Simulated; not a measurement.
ScPt: from λ and ω_log to T_c, calculated with an electronic-structure code

Space group Pm-3m (No. 221), 2 atoms in the cell of the first input below: a = 3.305 Å, b = 3.305 Å, c = 3.305 Å, α = 90.00°, β = 90.00°, γ = 90.00°.

The cell was built from a prototype of a structure type listed for this compound, relaxed without spin–orbit coupling to zero pressure (pressure 0.0 GPa with this functional, without spin–orbit coupling). Functional: PBE.

Input:

```yaml
crystal:
  lattice:
    - [3.3048517937, 0.0, 0.0]
    - [0.0, 3.3048517937, 0.0]
    - [0.0, 0.0, 3.3048517937]
  atoms:
    - { symbol: Sc, position: [0.0, 0.0, 0.0] }
    - { symbol: Pt, position: [0.5, 0.5, 0.5] }
basis:
  ecutwfc: 420
  ecutrho_ratio: 4
kpoints:
  mp_grid: { grid: [10, 10, 10] }
hamiltonian:
  xc: pbe
scf:
  occupations: { method: methfessel_paxton, width: 0.2 }
output: {}
phonons:
  supercell: [2, 2, 2]
  qpath:
    path:
      - [[0.0, 0.0, 0.0], [0.0, 0.5, 0.0], [0.5, 0.5, 0.0], [0.0, 0.0, 0.0], [0.5, 0.5, 0.5], [0.0, 0.5, 0.0]]
      - [[0.5, 0.5, 0.5], [0.5, 0.5, 0.0]]
    npoints: 6
  electrical_resistivity: { mesh: [20, 20, 20], temperatures: [50, 100, 200, 300, 500] }
  superconductivity: { mesh: [20, 20, 20], eliashberg_equations: false }
```

```bash
dft run input.yaml --threads 8 --pin off --max-ram 15360MiB --backend cpu --events-out ev --progress --plain --runs-dir out
```

Time: 47 s on 8 threads of Intel(R) Xeon(R) Processor @ 2.70GHz, on a shared host, peak memory 2.4 GiB.

On the finest mesh λ = 0.7069, ω_log = 6.389 meV, N(E_F) = 0.631 states per eV, spin and cell. λ by mesh: 20×20×20 0.707, 10×10×10 0.700, 5×5×5 1.247.

Question: What T_c does McMillan's formula in the Allen–Dynes form give for μ* = 0.10?

Answer: T_c = (ω_log/1.2) exp[−1.04(1+λ)/(λ − μ*(1+0.62λ))] = (74.14 K/1.2) × exp(−1.7752/0.5631) = 2.64 K. By mesh, finest first, the same formula gives 2.64, 2.58, 6.92 K.

```tsv
μ*	McMillan (K)	Allen–Dynes with strong-coupling factors (K)
0.08	3.08	3.23
0.10	2.64	2.76
0.12	2.23	2.32
0.13	2.03	2.11
0.14	1.84	1.91
0.16	1.49	1.54
0.20	0.90	0.92
```

Caveats: no spin-orbit coupling, which matters for these elements; small supercell, couplings not converged in it; with so small a supercell and a typed μ*, T_c can miss a measured one by a factor of two or more.
